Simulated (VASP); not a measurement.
**CdO in VASP 6.6.1, single-point calculation**

INCAR

```
NELM = 66
GGA = PS
ISIF = 2
ENCUT = 520
SIGMA = 0.2
LCHARG = .FALSE.
PREC = Accurate
IBRION = -1
EDIFF = 1E-7
NSW = 0
LASPH = .TRUE.
LWAVE = .FALSE.
NBANDS = 16
LREAL = .FALSE.
ISMEAR = -5
```

KPOINTS

```
KPOINTS created by Atomic Simulation Environment
0
Gamma
8 8 8
0 0 0
```

POSCAR

```
Cd O
 1.0000000000000000
    -0.0000000000000000    2.5357177757246845    2.5357177757246845
     2.5357177757246845    0.0000000000000000    2.5357177757246845
     2.5357177757246845    2.5357177757246845    0.0000000000000000
 Cd  O
   1   1
Cartesian
  0.0000000000000000  0.0000000000000000 -0.0000000000000000
  1.2678588878623422  1.2678588878623422  1.2678588878623422
```

The recommended PBE PAW datasets give the neutral cell 18 valence electrons.

Command

```
mpirun -np 1 vasp_std
```

Task: Predict the outcome of this run.

Result: It converged. Results: gap between bands v and c on the k mesh 0.00 eV; least direct gap on the k mesh 0.00 eV; pressure 0.1 GPa. Band v is the last that the valence electrons fill when counted band by band, and c is the next.

OSZICAR

```
N       E                     dE             d eps       ncg     rms          rms(c)
DAV:   1     0.111635373418E+03    0.11164E+03   -0.10165E+04  1016   0.111E+03
DAV:   2    -0.644469213127E+01   -0.11808E+03   -0.10966E+03  1056   0.277E+02
DAV:   3    -0.101197424726E+02   -0.36751E+01   -0.36660E+01  1080   0.541E+01
DAV:   4    -0.101300834252E+02   -0.10341E-01   -0.10341E-01  1184   0.285E+00
DAV:   5    -0.101301223319E+02   -0.38907E-04   -0.38907E-04  1112   0.152E-01    0.109E+01
DAV:   6    -0.847222676418E+01    0.16579E+01   -0.50153E+00  1240   0.378E+01    0.876E+00
DAV:   7    -0.839624495251E+01    0.75982E-01   -0.76598E-01   928   0.835E+00    0.470E+00
DAV:   8    -0.837412478187E+01    0.22120E-01   -0.15404E-01   968   0.320E+00    0.652E-01
DAV:   9    -0.836934861812E+01    0.47762E-02   -0.10800E-02  1040   0.965E-01    0.148E-01
DAV:  10    -0.836941445046E+01   -0.65832E-04   -0.17852E-03   992   0.406E-01    0.487E-02
DAV:  11    -0.836948954373E+01   -0.75093E-04   -0.15186E-04  1096   0.122E-01    0.403E-02
DAV:  12    -0.836947606209E+01    0.13482E-04   -0.34438E-05  1088   0.631E-02    0.959E-03
DAV:  13    -0.836947604791E+01    0.14181E-07   -0.20787E-06  1016   0.167E-02    0.465E-03
DAV:  14    -0.836947580235E+01    0.24555E-06   -0.83045E-07  1120   0.812E-03    0.754E-04
DAV:  15    -0.836947578837E+01    0.13983E-07   -0.22848E-08   520   0.143E-03
   1 F= -.83694758E+01 E0= -.83694758E+01  d E =0.000000E+00
```

Standard output (part)

```
POSCAR found type information on POSCAR CdO
 POSCAR found :  2 types and       2 ions
 LDA part: xc-table for (Slater+PW92), standard interpolation
 POSCAR, INCAR and KPOINTS ok, starting setup
 WAVECAR not read
 entering main loop
```

On sound settings PBEsol gives a gap of 0.00 eV on its mesh and a pressure of 0.1 GPa for the intended cell.

The VASP run behind this (2 atoms in its input) took 14 s of wall time on one MPI rank of Intel Xeon Platinum 8488C. The host was shared with other jobs.
